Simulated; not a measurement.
Input

```yaml
crystal:
  lattice:
    - [14.0, 0.0, 0.0]
    - [0.0, 14.4, 0.0]
    - [0.0, 0.0, 14.8]
  atoms:
    - { symbol: Pt, position: [0.5, 0.5, 0.5], spin: 2.0 }
  symmetry: { detect: false, time_reversal: true }
hamiltonian:
  xc: r2scan
  pseudopotentials:
    kind: paw
    paw:
      Pt: "pseudopotentials/Pt.paw"
basis:
  ecutwfc: 500
  fft_grid_basis: typed
kpoints:
  mp_grid: { grid: [1, 1, 1], shift: [0, 0, 0] }
magnetization:
  spin_polarized: true
scf:
  occupations: { method: fermi_dirac, width: 0.01 }
```

Output

```
Engine: dft, x86_64-unknown-linux-gnu
Pseudopotentials: kind: paw
Pseudopotential: Pt, paw, valence charge 18, recommended cutoff 500 eV (meta_gga) 
Functional definition: r2SCAN
  parameter k0 = 0.174
  parameter k1 = 0.065
  parameter a1 = 4.9479
  exchange = r2scan_x(k0 = k0, k1 = k1, a1 = a1)
  correlation = r2scan_c
Crystal: 1 atoms, lattice volume = 2983.680 Å³
Basis set: ecut = 500 eV, 75747 PW (Γ), exchange–correlation on 432×432×432 points (64 copies of the dense FFT grid, shifted against one another)
Bands: 14, of which v1, the nominal top of the filled ones, is band 9 counted from 1 (8 counted from 0)
Symmetry: 1 space group operations
k-points: 1
Non-local potential: Pt, projectors of the file, l = 0: 3, l = 1: 2, l = 2: 2, l = 3: 1
PAW form: soft (Blöchl's): semilocal exchange-correlation on the pseudo side does not see the compensation charge
PAW frozen core: Pt, regenerated for the run's functional (the file was generated under x = pbe(κ = 0.804, μ = 0.2195149727645171), c = pbe(β = 0.06672455060314922))
PAW one-centre angular grid: Pt, 590 points (default); XC on 160 Gauss nodes
Initial density: superposition of atomic densities (neutral atoms: chi_scale 0, normalization atom)
Starting moments: Σ|m| = 2 μB on 1 of 1 site
Initial wavefunctions: pseudopotential atomic-orbital guess
Functional: x = r2scan, c = r2scan; τ floored in thin density (d = 2e-4 eV/Å³)
iter 1 solved again at ethr=2.56e-4 eV; its pass at ethr=3.10e-3 eV (dr2=4.62e-2 eV) is discarded
SCF iter   1: F=—  HF=-12530.673602 eV  |F-HF|=—  |Δ(HF+E_count)|=         —  Δρ=8.67e-4 (↑2.70e-4 ↓8.67e-4)  dr2=4.46e-2  dr2_τ=7.80e-4  dr2_m=3.11e-3  M=2.000 μB ∫|m|=2.001 μB  β_m=1.00  ethr=2.56e-4  ⟨swp⟩=2.0  Hψ=247  notcnv=0
Mixer restart at iter 1: flushing history
spin=Collinear: Resta preconditioning applied to the charge; magnetization (m = ρ↑ − ρ↓) channel mixes plain (no charge-response kernel on spin).
SCF iter   2: F=—  HF=-12531.266629 eV  |F-HF|=—  |Δ(HF+E_count)|=         —  Δρ=7.57e-3 (↑2.04e-4 ↓7.57e-3)  dr2=5.31e-1  dr2_τ=2.91e-2  dr2_m=3.91e-1  M=2.000 μB ∫|m|=2.016 μB  β_m=1.00  ethr=2.48e-4  ⟨swp⟩=2.5  Hψ=51  notcnv=0
SCF iter   3: F=—  HF=-12531.094027 eV  |F-HF|=—  |Δ(HF+E_count)|=   1.73e-1  Δρ=9.46e-4 (↑9.46e-4 ↓5.48e-4)  dr2=2.76e-2  dr2_τ=2.66e-3  dr2_m=5.05e-3  M=2.000 μB ∫|m|=2.034 μB  β_m=1.00  ethr=2.78e-4  ⟨swp⟩=4.0  Hψ=76  notcnv=0
SCF iter   4: F=—  HF=-12531.093887 eV  |F-HF|=—  |Δ(HF+E_count)|=   1.39e-4  Δρ=4.05e-4 (↑4.05e-4 ↓3.52e-4)  dr2=7.71e-3  dr2_τ=1.07e-4  dr2_m=1.03e-4  M=2.000 μB ∫|m|=2.037 μB  β_m=1.00  ethr=1.53e-4  ⟨swp⟩=2.0  Hψ=66  notcnv=0  defer=1  κ⁻¹=1.0e0(r=1)
...
SCF iter  23: F=—  HF=-12531.107304 eV  |F-HF|=—  |Δ(HF+E_count)|=   4.33e-4  Δρ=1.72e-5 (↑1.72e-5 ↓1.32e-5)  dr2=8.07e-6  dr2_τ=9.05e-7  dr2_m=2.98e-6  M=2.000 μB ∫|m|=2.030 μB  ethr=4.25e-7  ⟨swp⟩=5.5  Hψ=161  notcnv=0
SCF iter  24: F=—  HF=-12531.107334 eV  |F-HF|=—  |Δ(HF+E_count)|=   2.94e-5  Δρ=6.75e-6 (↑6.58e-6 ↓6.75e-6)  dr2=3.49e-6  dr2_τ=2.55e-7  dr2_m=2.17e-7  M=2.000 μB ∫|m|=2.030 μB  ethr=4.48e-8  ⟨swp⟩=4.5  Hψ=124  notcnv=0
SCF iter  25: F=—  HF=-12531.107334 eV  |F-HF|=—  |Δ(HF+E_count)|=   2.66e-8  Δρ=4.88e-6 (↑9.84e-7 ↓4.88e-6)  dr2=2.37e-7  dr2_τ=1.82e-8  dr2_m=1.99e-7  M=2.000 μB ∫|m|=2.030 μB  ethr=1.94e-8  ⟨swp⟩=1.5  Hψ=89  notcnv=0
SCF iter  26: F=—  HF=-12531.107335 eV  |F-HF|=—  |Δ(HF+E_count)|=   1.13e-6  Δρ=1.97e-6 (↑1.97e-6 ↓8.09e-7)  dr2=7.87e-8  dr2_τ=1.09e-8  dr2_m=3.09e-8  M=2.000 μB ∫|m|=2.030 μB  ethr=5.56e-10  ⟨swp⟩=2.0  Hψ=100  notcnv=0
SCF iter  27: F=—  HF=-12531.107335 eV  |F-HF|=—  |Δ(HF+E_count)|=   6.99e-7  Δρ=6.81e-7 (↑6.81e-7 ↓4.10e-7)  dr2=1.87e-8  dr2_τ=1.58e-9  dr2_m=4.01e-9  M=2.000 μB ∫|m|=2.030 μB  ethr=4.37e-10  ⟨swp⟩=2.0  Hψ=100  notcnv=0
SCF iter  28: F=-12531.107336 eV  HF=-12531.107336 eV  |F-HF|=1.85e-9  |Δ(HF+E_count)|=   1.20e-7  Δρ=3.65e-7 (↑3.65e-7 ↓3.15e-7)  dr2=5.50e-9  dr2_τ=4.30e-10  dr2_m=8.69e-10  M=2.000 μB ∫|m|=2.030 μB  ethr=1.04e-10  ⟨swp⟩=1.5  Hψ=102  notcnv=0
SCF iter  29: F=-12531.107336 eV  HF=-12531.107336 eV  |F-HF|=1.87e-9  |Δ(HF+E_count)|=  7.28e-12  Δρ=3.65e-7 (↑3.65e-7 ↓3.16e-7)  dr2=5.51e-9  dr2_τ=4.31e-10  dr2_m=8.71e-10  M=2.000 μB ∫|m|=2.030 μB  ethr=3.05e-11  ⟨swp⟩=1.0  Hψ=93  notcnv=0
SCF 1 converged in 29 iterations: F = -12531.107336 eV  dr2 = 5.51e-9
at 7 of the mixer's solves, the last at iteration 17, it left a direction of its history that read negative out of its fit and stepped the other way along it
WARN: iteration 29: the free energy's least curvature, by which a run leaves a close that is no minimum, was not read, or the SCF from beside it or across a barrier not made, at this close: the run had been asked to end by then. Run the deck again, in a run directory of its own, to have that done
SCF converged after 29 iterations
Stability not told: the SCF's own minimisation came to no verdict on its close, and a probe of this close did not settle it; the lowest value that the minimisation read is 3.4e-2 (residual 1.4e-3): no lower mode is shown, and none is ruled out
Magnetization: 2.0000 μB (10.0000 up, 8.0000 down)
Absolute magnetization: 2.0333 μB (∫|ρ↑−ρ↓|, with the PAW one-centre terms)
Spin contamination: 0.0033 ħ² per cell (⟨S²⟩ above its minimum at these occupations)
Per-site moments (μB) at R_I (Å): [(1.9999962693264992, 5.775)]
Free energy (F): -12531.107336 eV
Harris-Foulkes:  -12531.107336 eV  (|F-HF|=1.87e-9)
Internal energy: -12531.107336 eV  (E = F + TS)
E sigma→0 (E₀):  -12531.107336 eV
Fermi energy:    -5.064180 eV
--- Per-component energies (eV) ---
  E_band       = -617.512139
  E_kinetic    = 637.228286
  E_local      = -5525.550794  (includes V_loc(G=0)·N_el)
  E_nonlocal   = 207.177740
  E_hartree    = 2337.353427
  E_xc         = -245.328182
  E_vxc        = -333.055682  (∫ρ·V_xc dr)
  E_paw        = -9482.367952  (= ΣΔE_a)
  E_vpaw       = -301.459795  (= ΣTr[D̂ρ^β])
  E_aug_tail   = 0.000153  (compensation charges beyond the density's cutoff)
  E_vtau       = 23.440400  (kinetic-family band-sum trace: ∫τ·v_τ [+ j·A + Jᵃ·Aᵃ] dr)
  E_ewald      = -459.388518
  E_core_change = -0.231494  (= ΣΔE_core)
  E_smearing   = -0.000000  (= −TS)
  E_closure    = -0.000000  (closes the sum)
  Σ components = -12531.107336   (vs F -12531.107336, Δ=0.00e0)
--- Band table (eV) ---
  k-point 0 ↑: bands = ["-104.2610", "-58.4608", "-58.4607", "-57.1401", "-8.2112", "-7.1338", "-7.0181", "-6.4656", "-6.4656", "-5.6901", "-0.7751", "-0.7745", "-0.3250", "0.1303"]
  k-point 0 ↓: bands = ["-103.5266", "-57.2377", "-57.2377", "-56.7693", "-6.4383", "-5.7898", "-5.7897", "-5.4162", "-4.7121", "-4.5839", "-0.0074", "0.1069", "0.1122", "0.1394"]
Error: SIGTERM received: cancelled ahead of the end of the searches for a lower state and the checks behind the self-consistent cycle: the result that stood is reported, with what was made of it, and may lie above the state on which the run would have ended. A resume of goes on from the state saved last, or from a result that was left at `state.next`, and makes the searches and checks that nothing else bars: give the resume the same folder of runs
Name the folder of runs with --runs-dir
```

The run was cut off at its time limit.

Time and hardware: the run behind this was stopped at its time limit after 20 min of wall time on 4 threads of Intel Xeon Platinum 8259CL (Skylake/Cascade Lake). Launch command: `dft run input.yaml --threads 4 --pin off --max-ram 10240MiB --backend cpu --events-out ev --progress --plain --runs-dir out`. The host was shared, and the program was a development build.
